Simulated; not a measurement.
Level: PBE, no spin polarisation; 420 eV; 4×4×3 (shifted by 0.5, 0.5, 0 steps) mesh; fermi-dirac occupations (width 0.1 eV); the program, fixed geometry.

Computed maps in the lattice plane spanned by a (left to right, 4.44 Å, 13 points from zero) and c (bottom to top, 6.21 Å, 19 points from zero), 90° apart, at height 0.981 along b. The fields are smooth PAW ones with compensation charges, not the true ones near nuclei.

Valence density. Digits on a logarithmic scale: 0 up to 0.03 e/Å³, each further digit a factor of 1.6, 9 from 1.3 e/Å³ up:
```
9995444555699
9975456676689
8754569998778
5544589999866
5544699999865
6655699999866
9865579999778
9986567887799
9996555666799
9996555555699
9976677655589
7767999865567
5568999985445
4569999985444
4569999985444
5567999975445
7766788654457
9975555544589
9995444444699
```

Q: The cell is Mn₂In₂OsRh₃. Which atoms lie within 0.2 Å of this plane, and where (fractions of a and c)?

A: Rh at (0.56, 0.72), Rh at (0.42, 0.25), In at (0.99, 0.51), Mn at (0.99, 0.97). The whole cell:
```yaml
crystal:
  lattice:
    - [-3.11697, -0.01762, 3.16550]
    - [3.15757, -0.01453, 3.20610]
    - [0.00309, 6.20745, -0.03214]
  atoms:
    - { symbol: Os, position: [0.97786, 0.41919, 0.22047] }
    - { symbol: Rh, position: [0.56404, 0.98085, 0.72466] }
    - { symbol: Rh, position: [0.01996, 0.47005, 0.70319] }
    - { symbol: Rh, position: [0.41962, 0.98561, 0.25205] }
    - { symbol: In, position: [0.99465, 0.96076, 0.51133] }
    - { symbol: In, position: [0.54724, 0.48679, 0.96649] }
    - { symbol: Mn, position: [0.98840, 0.99667, 0.96903] }
    - { symbol: Mn, position: [0.57563, 0.54813, 0.42868] }
```

Origin: a cell with a point defect, so it need not be a known compound. Caveats: no spin polarisation, so a magnetic state may lie lower; the k mesh is coarse if the cell is a metal; atoms or cell far from equilibrium.

The run behind this (8 atoms in its input) needed 31 s of wall time on 2 threads (processor not recorded). The program was a development build.
